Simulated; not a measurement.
## Structure optimisation: iridium, diamond

Computed with DFT, r2SCAN, plane waves (500 eV) with PAW, scalar-relativistic. The PAW files were generated under PBE, with cores re-solved for the functional.

k-point mesh 10×10×10, Fermi-Dirac smearing 0.1 eV, no spin polarisation. Cell and atoms relax.

Starting structure:

```yaml
crystal:
  lattice:
    - [0.0, 2.6731374252, 2.6731374252]
    - [2.6731374252, 0.0, 2.6731374252]
    - [2.6731374252, 2.6731374252, 0.0]
  atoms:
    - { symbol: Ir, position: [0.125, 0.125, 0.125] }
    - { symbol: Ir, position: [0.875, 0.875, 0.875] }
hamiltonian:
  xc: r2scan
  pseudopotentials:
    kind: paw
    paw:
      Ir: "pseudopotentials/Ir.paw"
basis:
  ecutwfc: 500
  fft_grid_basis: typed
kpoints:
  mp_grid: { grid: [10, 10, 10], shift: [0, 0, 0] }
magnetization:
  spin_polarized: false
scf:
  occupations: { method: fermi_dirac, width: 0.1 }
relax:
  max_steps: 60
  f_tol: 0.01
  cell: {}
```

Question: What cell does the relaxation end in?

Answer: Fd-3m with a = 5.527 Å; 21.11 Å³ per atom against 19.10 at the start (10.5 %).

Question: How much energy does the relaxation gain?

Answer: 146.2 meV per atom.

The r2SCAN relaxation behind this (2 atoms in its input) took 35 s of wall time on one thread of Intel Xeon Platinum 8259CL (Skylake/Cascade Lake). Command: `dft run input.yaml --threads 1 --pin off --max-ram 3584MiB --backend cpu --events-out ev --progress --plain --runs-dir out`. The host was shared with other jobs. The program was a development build.
